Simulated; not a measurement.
# TiO2: one candidate of a structure search, part 2 of 2

Where does this trial cell of TiO2 go when cell and atoms are let free?

DFT PBE, scalar-relativistic, plane waves, PAW.

### Step 4. Final relaxation

The end of the coarse run is made exact in the group found at a tolerance of 0.06 Å and reduced to its primitive cell. The moments had died out, so spin is switched off.

Contents of input.yaml:

```yaml
crystal:
  lattice:
    - [0.0, 4.2011486029, 4.2011486029]
    - [4.2011486029, 0.0, 4.2011486029]
    - [4.2011486029, 4.2011486029, 0.0]
  atoms:
    - { symbol: Ti, position: [0.75, 0.75, 0.75] }
    - { symbol: Ti, position: [0.5, 0.5, 0.5] }
    - { symbol: O, position: [0.625, 0.625, 0.625] }
    - { symbol: O, position: [0.625, 0.625, 0.125] }
    - { symbol: O, position: [0.625, 0.125, 0.625] }
    - { symbol: O, position: [0.125, 0.625, 0.625] }
basis:
  ecutwfc: 420
kpoints:
  mp_grid: { grid: [6, 6, 6] }
hamiltonian:
  xc: pbe
scf:
  occupations: { method: gaussian, width: 0.02 }
output:
  forces: true
  stress: true
  eigenvalues: true
relax:
  adjacent_minimum: "off"
  f_tol: 0.01
  max_steps: 80
  cell: { stress_tol: 0.05 }
```

Started as:

```
$ dft run input.yaml --threads 1 --pin off --max-ram 2560MiB --backend cpu --events-out ev --progress --plain --runs-dir out
```

Output:

```text
Warning: RAYON_NUM_THREADS=1 ignored (pool sized by the plan → 1); use --threads N
Engine: dft, aarch64-unknown-linux-gnu
Pseudopotentials: kind: paw
Pseudopotential: Ti, paw, valence charge 12, recommended cutoff 420 eV (normal), Ti.paw
Pseudopotential: O, paw, valence charge 6, recommended cutoff 420 eV (normal), O.paw
Functional definition: PBE
  parameter kappa = 0.804
  parameter beta = 0.06672455060314922
  exchange = pbe_x(kappa = kappa, mu = beta*pi^2/3)
  correlation = pbe_c(beta = beta)
Crystal: 6 atoms, lattice volume = 148.298 Å³
Basis set: ecut = 420 eV, 2891 PW (Γ), exchange–correlation on 80×80×80 points (8 copies of the dense FFT grid, shifted against one another)
Bands: 30, of which v1, the nominal top of the filled ones, is band 24 counted from 1 (23 counted from 0)
Symmetry: 48 space group operations
Space group: Fd-3m (ITA 227), of the structure as read, at distance tolerance 5.3e-5 Å
k-points: 16 of 216
Non-local potential: Ti, projectors of the file, l = 0: 3, l = 1: 2, l = 2: 3, l = 3: 1
Non-local potential: O, projectors of the file, l = 0: 2, l = 1: 2, l = 2: 1
PAW form: soft (Blöchl's): semilocal exchange-correlation on the pseudo side does not see the compensation charge
PAW one-centre angular grid: Ti, 590 points (default); XC on 64 Gauss nodes
PAW one-centre angular grid: O, 110 points (default); XC on 64 Gauss nodes
Initial density: superposition of atomic densities (neutral atoms: chi_scale 0, normalization atom), corrected by the library's trained network
Initial wavefunctions: pseudopotential atomic-orbital guess
Functional: x = pbe(κ = 0.804, μ = 0.2195149727645171), c = pbe(β = 0.06672455060314922)
SCF iter   1: F=—  HF=-7277.353246 eV  |F-HF|=—  |Δ(HF+E_count)|=         —  Δρ=2.55e-3  dr2=6.03e-3  ethr=1.77e-3  ⟨swp⟩=5.1  Hψ=2044  notcnv=0
preconditioner: auto → Resta (q_TF=auto, 2.261 Å⁻¹)  ε∞=4.0  [insulator: Δε(μ)=3.237 eV  Ē_g=9.918 eV  σ=0.020 eV  W_gap=1.00  n_scr=26 (ndim 8)  ℏωp=17.2 eV  f_vac=0.433  D(μ)=0.00/eV (n_scr^D=0)  ε∞_Penn≈4.0  vacuum switching on, ρ_ref=7.1e-3 e/Å³]
SCF iter   2: F=—  HF=-7277.361728 eV  |F-HF|=—  |Δ(HF+E_count)|=   8.48e-3  Δρ=1.29e-3  dr2=1.22e-3  ethr=1.26e-5  ⟨swp⟩=2.0  Hψ=808  notcnv=0  defer=24
SCF iter   3: F=—  HF=-7277.366085 eV  |F-HF|=—  |Δ(HF+E_count)|=   4.36e-3  Δρ=3.38e-4  dr2=1.21e-4  ethr=2.53e-6  ⟨swp⟩=2.0  Hψ=700  notcnv=0  defer=24
SCF iter   4: F=—  HF=-7277.366084 eV  |F-HF|=—  |Δ(HF+E_count)|=   8.00e-7  Δρ=3.56e-4  dr2=1.85e-4  ethr=2.53e-7  ⟨swp⟩=2.3  Hψ=786  notcnv=0  defer=24
SCF iter   5: F=—  HF=-7277.366054 eV  |F-HF|=—  |Δ(HF+E_count)|=   2.99e-5  Δρ=3.47e-5  dr2=9.78e-7  ethr=2.53e-7  ⟨swp⟩=2.0  Hψ=628  notcnv=0  defer=24
SCF iter   6: F=—  HF=-7277.366350 eV  |F-HF|=—  |Δ(HF+E_count)|=   2.96e-4  Δρ=9.97e-6  dr2=1.06e-7  ethr=2.04e-9  ⟨swp⟩=2.0  Hψ=840  notcnv=0  defer=24
SCF iter   7: F=-7277.366350 eV  HF=-7277.366350 eV  |F-HF|=1.23e-9  |Δ(HF+E_count)|=   2.29e-8  Δρ=1.03e-6  dr2=2.82e-9  ethr=2.08e-10  ⟨swp⟩=8.2  Hψ=1724  notcnv=0
SCF 1 converged in 7 iterations: F = -7277.366350 eV  dr2 = 2.82e-9
relax step   1: F+E_penalty+E_count = -7277.36634961 eV  Δ(F+E_penalty+E_count) = +0.000e0 eV  max|allowed force component| = 6.746e-18 eV/Å  Δτ_max = 0.0000 Å  P = -0.264 GPa  Ω = 148.298 Å³  (7 SCF iters, dr2 threshold 1.00e-7 eV, accepted)
Crystal: 6 atoms, lattice volume = 148.018 Å³
Initial density: handed on by an earlier stage of this run
Initial wavefunctions: those handed on with the density
iter 1 solved again at ethr=2.52e-7 eV; its pass at ethr=3.10e-3 eV (dr2=1.21e-4 eV) is discarded
SCF iter   1: F=—  HF=-7277.366946 eV  |F-HF|=—  |Δ(HF+E_count)|=         —  Δρ=2.32e-4  dr2=8.96e-5  ethr=2.52e-7  ⟨swp⟩=3.0  Hψ=2472  notcnv=0
preconditioner: auto → Resta (q_TF=auto, 2.261 Å⁻¹)  ε∞=4.0  [insulator: Δε(μ)=3.267 eV  Ē_g=9.945 eV  σ=0.020 eV  W_gap=1.00  n_scr=26 (ndim 8)  ℏωp=17.3 eV  f_vac=0.443  D(μ)=0.00/eV (n_scr^D=0)  ε∞_Penn≈4.0]
SCF iter   2: F=—  HF=-7277.367213 eV  |F-HF|=—  |Δ(HF+E_count)|=   2.68e-4  Δρ=1.09e-4  dr2=2.88e-5  ethr=1.87e-7  ⟨swp⟩=2.0  Hψ=724  notcnv=0
SCF iter   3: F=—  HF=-7277.367208 eV  |F-HF|=—  |Δ(HF+E_count)|=   5.05e-6  Δρ=8.01e-5  dr2=1.30e-5  ethr=6.01e-8  ⟨swp⟩=2.4  Hψ=701  notcnv=0
SCF iter   4: F=—  HF=-7277.367204 eV  |F-HF|=—  |Δ(HF+E_count)|=   3.64e-6  Δρ=2.57e-5  dr2=1.91e-6  ethr=2.71e-8  ⟨swp⟩=2.0  Hψ=659  notcnv=0
SCF iter   5: F=-7277.367203 eV  HF=-7277.367203 eV  |F-HF|=3.47e-7  |Δ(HF+E_count)|=   1.52e-6  Δρ=6.40e-6  dr2=1.17e-7  ethr=3.63e-10  ⟨swp⟩=3.2  Hψ=1806  notcnv=0
SCF 2 converged in 5 iterations: F = -7277.367203 eV  dr2 = 1.17e-7
relax step   2: F+E_penalty+E_count = -7277.36720259 eV  Δ(F+E_penalty+E_count) = -8.530e-4 eV  max|allowed force component| = 1.812e-17 eV/Å  Δτ_max = 0.0000 Å  P = -0.087 GPa  Ω = 148.018 Å³  energy of the carried Pulay correction = +5.476e-4 eV  (5 SCF iters, dr2 threshold 1.74e-7 eV, accepted)
Crystal: 6 atoms, lattice volume = 147.882 Å³
iter 1 solved again at ethr=6.02e-8 eV; its pass at ethr=3.10e-3 eV (dr2=2.89e-5 eV) is discarded
SCF iter   1: F=—  HF=-7277.367223 eV  |F-HF|=—  |Δ(HF+E_count)|=         —  Δρ=1.11e-4  dr2=2.15e-5  ethr=6.02e-8  ⟨swp⟩=3.0  Hψ=2488  notcnv=0
preconditioner: auto → Resta (q_TF=auto, 2.262 Å⁻¹)  ε∞=4.0  [insulator: Δε(μ)=3.271 eV  Ē_g=9.951 eV  σ=0.020 eV  W_gap=1.00  n_scr=26 (ndim 8)  ℏωp=17.3 eV  f_vac=0.443  D(μ)=0.00/eV (n_scr^D=0)  ε∞_Penn≈4.0]
SCF iter   2: F=—  HF=-7277.367511 eV  |F-HF|=—  |Δ(HF+E_count)|=   2.88e-4  Δρ=5.27e-5  dr2=7.26e-6  ethr=4.49e-8  ⟨swp⟩=2.0  Hψ=724  notcnv=0
SCF iter   3: F=—  HF=-7277.367507 eV  |F-HF|=—  |Δ(HF+E_count)|=   3.74e-6  Δρ=3.87e-5  dr2=3.32e-6  ethr=1.51e-8  ⟨swp⟩=2.2  Hψ=644  notcnv=0
SCF iter   4: F=—  HF=-7277.367506 eV  |F-HF|=—  |Δ(HF+E_count)|=   1.18e-6  Δρ=1.31e-5  dr2=5.41e-7  ethr=6.91e-9  ⟨swp⟩=2.0  Hψ=657  notcnv=0
SCF iter   5: F=—  HF=-7277.367505 eV  |F-HF|=—  |Δ(HF+E_count)|=   6.09e-7  Δρ=3.32e-6  dr2=2.84e-8  ethr=1.13e-9  ⟨swp⟩=2.1  Hψ=624  notcnv=0
SCF iter   6: F=-7277.367505 eV  HF=-7277.367505 eV  |F-HF|=8.46e-9  |Δ(HF+E_count)|=   8.50e-8  Δρ=9.49e-7  dr2=1.71e-9  ethr=3.91e-11  ⟨swp⟩=4.3  Hψ=1487  notcnv=0
SCF 3 converged in 6 iterations: F = -7277.367505 eV  dr2 = 1.71e-9
relax step   3: F+E_penalty+E_count = -7277.36750539 eV  Δ(F+E_penalty+E_count) = -3.028e-4 eV  max|allowed force component| = 2.274e-17 eV/Å  Δτ_max = 0.0000 Å  P = +0.001 GPa  Ω = 147.882 Å³  energy of the carried Pulay correction = +8.144e-4 eV  (6 SCF iters, dr2 threshold 1.88e-8 eV, accepted)
Initial wavefunctions: pseudopotential atomic-orbital guess (no wavefunctions were taken with the density)
iter 1 solved again at ethr=1.67e-8 eV; its pass at ethr=3.10e-3 eV (dr2=8.00e-6 eV) is discarded
SCF iter   1: F=—  HF=-7277.366381 eV  |F-HF|=—  |Δ(HF+E_count)|=         —  Δρ=1.85e-5  dr2=9.55e-8  ethr=1.67e-8  ⟨swp⟩=3.2  Hψ=3482  notcnv=0
SCF iter   2: F=—  HF=-7277.366670 eV  |F-HF|=—  |Δ(HF+E_count)|=   2.90e-4  Δρ=1.00e-5  dr2=6.25e-8  ethr=1.99e-10  ⟨swp⟩=3.0  Hψ=906  notcnv=0
SCF iter   3: F=—  HF=-7277.366670 eV  |F-HF|=—  |Δ(HF+E_count)|=   1.06e-8  Δρ=5.96e-6  dr2=1.20e-8  ethr=1.30e-10  ⟨swp⟩=2.0  Hψ=634  notcnv=0
SCF iter   4: F=—  HF=-7277.366670 eV  |F-HF|=—  |Δ(HF+E_count)|=   7.65e-9  Δρ=2.41e-6  dr2=1.23e-9  ethr=2.51e-11  ⟨swp⟩=2.2  Hψ=638  notcnv=0
SCF iter   5: F=—  HF=-7277.366670 eV  |F-HF|=—  |Δ(HF+E_count)|=   1.25e-9  Δρ=7.03e-7  dr2=1.39e-10  ethr=2.57e-12  ⟨swp⟩=2.0  Hψ=720  notcnv=0
SCF iter   6: F=-7277.366670 eV  HF=-7277.366670 eV  |F-HF|=6.46e-11  |Δ(HF+E_count)|=  5.37e-11  Δρ=2.36e-7  dr2=2.21e-11  ethr=1.00e-12  ⟨swp⟩=4.0  Hψ=1483  notcnv=0
SCF 4 converged in 6 iterations: F = -7277.366670 eV  dr2 = 2.21e-11
relax step   4: F+E_penalty+E_count = -7277.36667043 eV  Δ(F+E_penalty+E_count) = +8.350e-4 eV  max|allowed force component| = 2.621e-17 eV/Å  Δτ_max = 0.0000 Å  P = -0.009 GPa  Ω = 147.882 Å³  stress off target by 9.17e-3 GPa  SCF on the basis re-selected at this cell (its energy is not comparable with the rows above)  (6 SCF iters)
basis re-selected at this cell: Δ(F+E_penalty+E_count) = +8.350e-4 eV, ΔP = -0.010 GPa vs the last step (what re-selecting the basis moved, of the pressure what is left beyond the Pulay correction that the steps carried, after the strain that the cell walked since its last selection, with what the two solves' SCF thresholds leave and, on support functions, any second-order correction that the steps lacked; it is no measure of the basis error at this ecutwfc). This SCF's stress stands 9.17e-3 GPa from its target on what of the cell is left free (relax.cell.stress_tol is 5.00e-2 GPa) and its largest allowed force component is 2.62e-17 eV/Å (relax.f_tol is 1.00e-2 eV/Å): within both
SCF converged after 6 iterations
Free energy (F): -7277.366670 eV
Harris-Foulkes:  -7277.366670 eV  (|F-HF|=6.46e-11)
Internal energy: -7277.366670 eV  (E = F + TS)
E sigma→0 (E₀):  -7277.366670 eV
Fermi energy:    0.944187 eV
--- Per-component energies (eV) ---
  E_band       = -803.908723
  E_kinetic    = 1243.270739
  E_local      = -6494.347945  (includes V_loc(G=0)·N_el)
  E_nonlocal   = 198.807208
  E_hartree    = 2673.210747
  E_xc         = -489.513480
  E_vxc        = -619.246173  (∫ρ·V_xc dr)
  E_paw        = -2723.821904  (= ΣΔE_a)
  E_vpaw       = -478.823894  (= ΣTr[D̂ρ^β])
  E_aug_tail   = 0.009857  (compensation charges beyond the density's cutoff)
  E_ewald      = -1684.981892
  E_smearing   = -0.000000  (= −TS)
  E_closure    = -0.000000  (closes the sum)
  Σ components = -7277.366670   (vs F -7277.366670, Δ=0.00e0)
--- Forces (eV/Å), atoms counted from 1 ---
  atom   1  Ti     0.00000000    -0.00000000    -0.00000000
  atom   2  Ti     0.00000000     0.00000000     0.00000000
  atom   3  O      0.00000000    -0.00000000    -0.00000000
  atom   4  O      0.00000000    -0.00000000    -0.00000000
  atom   5  O      0.00000000    -0.00000000     0.00000000
  atom   6  O      0.00000000     0.00000000    -0.00000000
  max |Σ_I F_I| component: 9.25e-18 eV/Å
--- Stress (GPa, compression-positive) ---
       -0.009166      -0.000000      -0.000000
       -0.000000      -0.009166      -0.000000
       -0.000000      -0.000000      -0.009166
  P = ⅓ Tr σ = -0.0092 GPa (-0.092 kbar)
--- Band table (eV; the first three rows and the last of 16) ---
  k-point 0: bands = ["-56.0880", "-56.0810", "-32.5042", "-32.5042", "-32.5042", "-32.4045", "-32.4045", "-32.4045", "-16.7467", "-16.1283", "-16.1283", "-16.1283", "-3.7121", "-3.7121", "-3.7121", "-3.4650", "-3.1059", "-3.1059", "-1.9525", "-1.9525", "-1.9525", "-0.6942", "-0.6942", "-0.6942", "2.5798", "2.5798", "3.5199", "3.5199", "3.5199", "4.6355"]
  k-point 1: bands = ["-56.0876", "-56.0814", "-32.5050", "-32.5050", "-32.5004", "-32.4084", "-32.4036", "-32.4036", "-16.7167", "-16.1596", "-16.1284", "-16.1284", "-3.6949", "-3.6949", "-3.6880", "-3.4704", "-3.0522", "-3.0522", "-2.0414", "-1.9696", "-1.9696", "-0.8730", "-0.8730", "-0.6936", "2.7333", "2.7333", "3.6306", "3.6306", "3.7453", "4.8818"]
  k-point 2: bands = ["-56.0868", "-56.0822", "-32.5067", "-32.5067", "-32.4917", "-32.4174", "-32.4019", "-32.4019", "-16.6436", "-16.2354", "-16.1285", "-16.1285", "-3.6667", "-3.6667", "-3.6275", "-3.4873", "-2.8981", "-2.8981", "-2.2191", "-2.0413", "-2.0413", "-1.1991", "-1.1991", "-0.6922", "2.9409", "2.9409", "4.0253", "4.0253", "4.3353", "5.0909"]
  k-point 15: bands = ["-56.0845", "-56.0845", "-32.5110", "-32.5110", "-32.4548", "-32.4548", "-32.3976", "-32.3976", "-16.4407", "-16.4407", "-16.1290", "-16.1290", "-3.5898", "-3.5898", "-3.5507", "-3.5507", "-2.7148", "-2.7148", "-2.3413", "-2.3413", "-1.7664", "-1.7664", "-1.1807", "-1.1807", "3.5674", "3.5674", "4.1112", "4.1112", "4.8753", "4.8753"]
--- Relaxed structure (3 steps of the walk, 3 accepted, 1 SCFs on fresh bases) ---
  F+E_penalty+E_count = -7277.36667043 eV   max|allowed force component| = 2.621e-17 eV/Å   (the final SCF, on the basis selected at the relaxed cell)
  cell:  # Å, volume = 147.8822 Å³
    - [1.6241498354854693e-34, 4.19722194522957, 4.19722194522957]
    - [4.19722194522957, 7.961518801399359e-35, 4.19722194522957]
    - [4.19722194522957, 4.19722194522957, -3.8215290246716924e-35]
  atoms:
    - { symbol: Ti, position: [0.75, 0.75, 0.75] }
    - { symbol: Ti, position: [0.5, 0.5, 0.5] }
    - { symbol: O, position: [0.625, 0.625, 0.625] }
    - { symbol: O, position: [0.625, 0.625, 0.12499999999999989] }
    - { symbol: O, position: [0.625, 0.12499999999999989, 0.625] }
    - { symbol: O, position: [0.12499999999999989, 0.625, 0.625] }
```

It took 15 s on 1 thread of Arm Neoverse V2, shared host; peak memory 0.4 GiB.

Step by step:

| step | energy from step 1 (eV/cell) | largest force component (eV/Å) | pressure (GPa) | volume (Å³) |
| --- | --- | --- | --- | --- |
| 1 | 0.0000 | 0.0000 | -0.26 | 148.30 |
| 2 | -0.0009 | 0.0000 | -0.09 | 148.02 |
| 3 | -0.0012 | 0.0000 | 0.00 | 147.88 |
| 4 | -0.0003 | 0.0000 | -0.01 | 147.88 |

Step 1 is the start. Step 4 repeats the geometry before it on a plane-wave basis chosen anew for that cell, so its energy need not be comparable with the rows above.

Lengths and angles in the start's conventional setting:

|  | before | after | change |
| --- | --- | --- | --- |
| a (Å) | 8.402 | 8.394 | -0.1 % |
| b (Å) | 8.402 | 8.394 | -0.1 % |
| c (Å) | 8.402 | 8.394 | -0.1 % |
| volume (Å³/atom) | 24.72 | 24.65 | -0.3 % |
| shortest distance (Å) | 1.819 | 1.817 | -0.1 % |
| space group (0.01 Å) | Fd-3m | Fd-3m | same |

Forces and stress were held to the start's 48 operations: a distortion of lower symmetry was not tested.

### Step 5. A run with other settings

Contents of input.yaml:

```yaml
crystal:
  lattice:
    - [0.0, 4.1972219452, 4.1972219452]
    - [4.1972219452, 0.0, 4.1972219452]
    - [4.1972219452, 4.1972219452, 0.0]
  atoms:
    - { symbol: Ti, position: [0.75, 0.75, 0.75] }
    - { symbol: Ti, position: [0.5, 0.5, 0.5] }
    - { symbol: O, position: [0.625, 0.625, 0.625] }
    - { symbol: O, position: [0.625, 0.625, 0.125] }
    - { symbol: O, position: [0.625, 0.125, 0.625] }
    - { symbol: O, position: [0.125, 0.625, 0.625] }
basis:
  ecutwfc: 420
kpoints:
  mp_grid: { grid: [6, 6, 6] }
hamiltonian:
  xc: pbe
  hubbard: { sites: [{ species: Ti, l: d, u_eff: 20.0 }] }
scf:
  occupations: { method: gaussian, width: 0.02 }
  max_iter: 100
output:
  forces: true
  eigenvalues: true
  stress: true
```

Started as:

```
$ dft run input.yaml --threads 1 --pin off --max-ram 2560MiB --backend cpu --events-out ev --progress --plain --runs-dir out
```

Output, shortened:

```text
Warning: RAYON_NUM_THREADS=1 ignored (pool sized by the plan → 1); use --threads N
Ti: projections on atomic orbitals take those of the free atom [Ne] 3s2 3p6 3d2 4s2, of charge +0.00 (hamiltonian.pseudopotentials.projection_atoms); the dataset's partial waves leave at most 4.1e-7 of an orbital's norm unspanned inside its sphere
O: projections on atomic orbitals take those of the free atom [He] 2s2 2p4, of charge +0.00 (hamiltonian.pseudopotentials.projection_atoms); the dataset's partial waves leave at most 1.9e-8 of an orbital's norm unspanned inside its sphere
[...]
[... 4 set-up lines as earlier in the session ...]
[...]
Crystal: 6 atoms, lattice volume = 147.882 Å³
[...]
SCF iter   9: F=-7247.324313 eV  HF=-7247.324313 eV  |F-HF|=9.75e-9  |Δ(HF+E_count)|=   2.48e-7  Δρ=3.05e-6  dr2=1.24e-8  ethr=2.08e-10  ⟨swp⟩=13.9  Hψ=2637  notcnv=0
[...]
SCF converged after 9 iterations
Free energy (F): -7247.324313 eV
[...]
E sigma→0 (E₀):  -7247.324313 eV
Fermi energy:    2.688137 eV
[...]
--- Forces (eV/Å), atoms counted from 1 ---
  atom   1  Ti     0.00000000     0.00000000     0.00000000
  atom   2  Ti    -0.00000000    -0.00000000     0.00000000
  atom   3  O      0.00000000    -0.00000000     0.00000000
  atom   4  O      0.00000000     0.00000000     0.00000000
  atom   5  O      0.00000000     0.00000000    -0.00000000
  atom   6  O      0.00000000     0.00000000     0.00000000
[...]
--- Stress (GPa, compression-positive) ---
       10.509960      -0.000000       0.000000
        0.000000      10.509960       0.000000
        0.000000      -0.000000      10.509960
  P = ⅓ Tr σ = 10.5100 GPa (105.100 kbar)
--- Band table (eV; the first three rows and the last of 16) ---
[...]
Occupation matrices written to <dir>
```

Wall time 5.7 s (1 thread of Arm Neoverse V2, shared host); peak memory 0.42 GiB.

### Step 6. A look at that input

This run ends as converged. Convergence says nothing about whether the input makes sense.

In the input, hamiltonian.hubbard.sites is [{species: Ti, l: d, u_eff: 20.0}]. A U of this value distorts the shell's occupations and the levels near the Fermi energy.

To undo it: delete hamiltonian.hubbard.sites.

```tsv
run	ending	energy change	pressure (GPa)	gap (eV)	force (eV/Å)	cycles	time
step 4	converged	0	0.0	3.27	0.00	-	15 s
altered	converged	+5.01 eV/atom (U changed: no physical gain or loss)	10.5	4.30	0.00	9	5.7 s
```

Changing the Hubbard U moves the energy by +5.01 eV/atom, and the pressure goes from 0.0 to 10.5 GPa and the gap on the mesh goes from 3.27 to 4.30 eV. The U term adds an energy of its own, so the shift says nothing about which run is better. U shifts the shell's levels, filled ones down and empty ones up, which widens the gap here.

### Step 7. What came out

The summary covers parts 1 to 2. Changes of volume or cell count from the first structure of part 1.

| quantity | value |
| --- | --- |
| symmetry at the end (tolerance 0.02 Å) | space group Fd-3m (No. 227) |
| conventional cell | a = 8.394 Å, b = 8.394 Å, c = 8.394 Å, α = 90.00°, β = 90.00°, γ = 90.00° |
| volume | 24.65 Å³/atom |
| energy over the elements (uncorrected; H, N, O, F and Cl as molecules) | -3.03 eV/atom |
| gap on the mesh | 3.27 eV |

The space group Fd-3m (No. 227) is kept, and the volume per atom shrinks by 30.8 % from the first guess. A negative formation energy is needed for stability but isn't enough; other structures and compounds were not set against it here. No finished test with a distortion of lower symmetry is shown, so the end may be a saddle point. Other magnetic orders were not searched.
